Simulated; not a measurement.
## Si started on a Cd site in zincblende CdS, 64 atoms, charge +2

All numbers come from an electronic-structure code (PAW, plane waves, no spin–orbit coupling) at the single k point (¼, ¼, ¼) without its symmetry partners. The atoms were relaxed with PBEsol in a fixed cell; other functionals are single points on those atoms unless said otherwise. The valence top and gap of the host come from its small cell on a dense mesh, with the band extrema sought between the mesh points, lined up by the mean potential, PBEsol gap 1.01 eV, HSE06 gap 2.17 eV. The charge correction uses an assumed dielectric constant of 8.9.

Cell: a = 11.649 Å, b = 11.649 Å, c = 11.649 Å, α = 90.00°, β = 90.00°, γ = 90.00°.

Nearest atoms after relaxation, from the placed atom (for vacancies from the middle of the vacant sites): S at 2.17 Å, S at 2.18 Å, S at 2.18 Å, S at 2.18 Å.

Chemical potentials μ are those of reference phases of the elements at zero temperature by the same functional (the usual solids, diamond for C, grey Sn, and the molecules H2, N2, O2, F2, Cl2, Br2 and S8).

| functional | E(defect) − E(host) − Σ nμ + q·E_VBM (eV) | monopole (eV) | alignment (eV) | formation energy at E_F = VBM (eV) | moment (μB) | wall time, shared host |
| --- | --- | --- | --- | --- | --- | --- |
| PBEsol | -1.24 | 0.79 | -0.29 | -0.74 | 0 (no spin) | 4.5 s on NVIDIA GB200 (relaxation) |

Problem. Estimate the formation energy and moment that HSE06 gives on these atoms.

Solution. -1.82 eV at E_F = VBM (-2.34 eV before the monopole term 0.79 eV and the alignment -0.27 eV), moment 0 (no spin).

Problem. How does the monopole term follow by hand for this cubic cell?

Solution. q²·α·e²/(4πε₀)/(2εL) with the Madelung constant α = 2.837 and e²/4πε₀ = 14.40 eV·Å: 4 × 2.837 × 14.40 / (2 × 8.9 × 11.649) = 0.79 eV.

HSE06 one-electron levels near the gap (the ten most localised at most), from the host's valence top, not corrected for the charge's images:

```
level (eV)  spin  filling  atoms sharing it  element of the atom with most weight
     -0.15  both     2.00              41.2                                spread
     -0.15  both     2.00              41.2                                spread
```

All elements are taken at their own reference at once; growth conditions shift these energies, within the limits that competing phases set.

One k point and a cell of this size can leave errors of several tenths of an eV in such numbers.
